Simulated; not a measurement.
Theory: DFT PBE, scalar-relativistic, plane waves, PAW, and for the lanthanide a 4f-in-core norm-conserving potential. All cells share a 690 eV cutoff and Γ-centred k meshes spaced about 0.3 Å⁻¹ or finer (0.25 for metals, 2π included). No spin polarisation.

A search over trial structures of Ho2Te3 gave this relaxed cell.

```yaml
crystal:
  lattice:
    - [4.21837, 0.00000, 0.00000]
    - [0.00000, 4.21837, 0.00000]
    - [0.00000, 0.00000, 8.74050]
  atoms:
    - { symbol: Ho, position: [0.50000, 0.00000, 0.26013] }
    - { symbol: Ho, position: [0.00000, 0.50000, 0.73987] }
    - { symbol: Te, position: [0.00000, 0.50000, 0.36968] }
    - { symbol: Te, position: [0.50000, 0.00000, 0.63032] }
    - { symbol: Te, position: [0.50000, 0.50000, 0.00000] }
```

**Question.** Is it a true minimum?

**Answer.** As far as tested, yes. The phonons on a 2×2×1 q mesh of the computed 5-atom cell show no imaginary mode. (Phonon run: 8×8×4 k mesh, Gaussian smearing of 0.01 eV.) The optical modes at Γ run from 50 to 146 cm⁻¹, and the highest mode on the mesh lies at 149 cm⁻¹. Ho is surrounded by 7 Te at 3.10–3.24 Å; around Te on a site of symmetry 2mm lie 5 Ho at 3.13–3.24 Å; Te on a site of symmetry -4m2 is surrounded by 4 Ho at 3.10 Å.

Spin–orbit coupling, which can matter for Te, is left out. Phonons of metals hang on the k mesh and the smearing.

The lanthanide is trivalent by construction, without f bands, f moments or other valences.

Wall times, where recorded: PBE cell relaxation (5 atoms), 2.9 min on one thread; PBE phonon run, 12 min on 3 threads. They ran on Intel Xeon Platinum 8375C (Ice Lake). Launch command of the longer: `dft run input.yaml --threads 3 --pin off --max-ram 8448MiB --backend cpu --events-out ev --progress --plain --runs-dir out`. This isn't a like-for-like benchmark. The hosts were shared with other jobs. The program was a development build.
